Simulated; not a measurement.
In2GaAs3 as one 6-atom ordering (P3m1) on the zincblende lattice was put through the program (plane waves). Cell and atoms come from a relaxation with r2SCAN.

Structure:
```cif
data_structure
_symmetry_space_group_name_H-M 'P 1'
_symmetry_Int_Tables_number 1
_cell_length_a 4.2201
_cell_length_b 4.2201
_cell_length_c 10.3471
_cell_angle_alpha 90.000
_cell_angle_beta 90.000
_cell_angle_gamma 120.000
_cell_volume 159.59
loop_
_atom_site_label
_atom_site_type_symbol
_atom_site_fract_x
_atom_site_fract_y
_atom_site_fract_z
_atom_site_occupancy
Ga1 Ga 0.00000 0.00000 0.00046 1
In1 In 0.66667 0.33333 0.67329 1
In2 In 0.33333 0.66667 0.32778 1
As1 As 0.66667 0.33333 0.92905 1
As2 As 0.33333 0.66667 0.58210 1
As3 As 0.00000 0.00000 0.23733 1
```

What the program printed (shortened):
```
scf.n_extra_bands = 5 over 42 filled bands (N_el = 84.0): the run solves 47 bands
Crystal: 6 atoms, lattice volume = 159.586 Å³
Basis set: ecut = 420 eV, 3125 PW (Γ)
Bands: 47, of which v1, the nominal top of the filled ones, is band 42 counted from 1 (41 counted from 0)
Symmetry: 6 space group operations
Space group: P3m1 (ITA 156)
k-points: 69 of 576 (time reversal used)
preconditioner: auto → Resta (q_TF=auto, 2.452 Å⁻¹)  ε∞=3.7  [σ=0.020 eV  ℏωp=21.6 eV]
Free energy (F): -29548.607821 eV
Internal energy: -29548.607672 eV  (E = F + TS)
E sigma→0 (E₀):  -29548.607746 eV
Entropy (-TS):   -0.000149 eV (-0.025 meV/atom)
Fermi energy:    7.692633 eV
--- Per-component energies (eV) ---
  E_band       = -959.822059
  E_kinetic    = 911.759540
  E_local      = -10638.562819
  E_nonlocal   = -852.352348
  E_hartree    = 5218.875005
  E_xc         = -736.838398
  E_vxc        = -493.777858
  E_paw        = -15805.946394
  E_vpaw       = -324.637468
  E_ewald      = -7645.542226
  E_smearing   = -0.000149
--- Forces (eV/Å), atoms counted from 1 ---
  atom   1  Ga      0.00000      0.00000    -0.05625
  atom   2  In      0.00000      0.00000      0.01859
  atom   3  In      0.00000      0.00000      0.02116
  atom   4  As      0.00000      0.00000      0.00207
  atom   5  As      0.00000      0.00000    -0.01106
  atom   6  As      0.00000      0.00000      0.02548
--- Stress (GPa, compression-positive) ---
        2.109200       0.000000       0.000000
        0.000000       2.109200       0.000000
        0.000000       0.000000       2.336806
  P = ⅓ Tr σ = 2.1851 GPa (21.851 kbar)
--- Band table (eV; the first three rows and the last of 69) ---
  k-point 0: bands = […, 6.5688, 7.0162, 7.0162, 7.2427, 7.5824, 7.6870, 7.6870, 8.4628, 9.1185, 11.3815, …]
  k-point 1: bands = […, 6.5357, 6.5357, 7.1187, 7.1187, 7.6003, 7.6003, 7.9823, 8.7656, 9.1621, 11.4773, …]
  k-point 2: bands = […, 6.5090, 6.5090, 7.2719, 7.2719, 7.4568, 7.4568, 8.0447, 9.0291, 9.2307, 11.6126, …]
  k-point 68: bands = […, 4.3250, 4.5479, 4.5858, 5.4162, 5.5154, 5.5757, 10.9187, 11.0013, 11.0405, 11.6521, …]
```

Question: Which of these blocks stood in the input: relax, gw, phonons, dielectric, magnetization (spin_orbit)?

Answer: None of them. A single point prints forces and stress when the output block asks for them.

Question: Which k mesh was typed?

Answer: 12×12×4, Γ-centred. This is one of several that fit.

Question: How were the bands filled?

Answer: With smearing of width σ = 0.02 eV (Fermi-Dirac in this run).

Question: Which functional?

Answer: PBE. The compression on the r2SCAN cell fits PBE, which tends to larger cells. The lines shown narrow the functional down without fixing it; this is the one that was run.

PBE gives a gap of zero: filled and empty bands touch at Γ.

Command: `dft run input.yaml --threads 4 --pin off --max-ram 6451MiB --backend cpu --events-out ev --progress --plain --runs-dir out`. It took 36 s on 4 threads of AMD EPYC (Zen 3), with other jobs on the host; peak host memory 0.93 GiB.

These are computed values for a spin-unpolarised cell that may be hypothetical; none is a measurement.

No spin-orbit coupling is included; it can move band edges with weight on the heavy atoms by tenths of an eV.
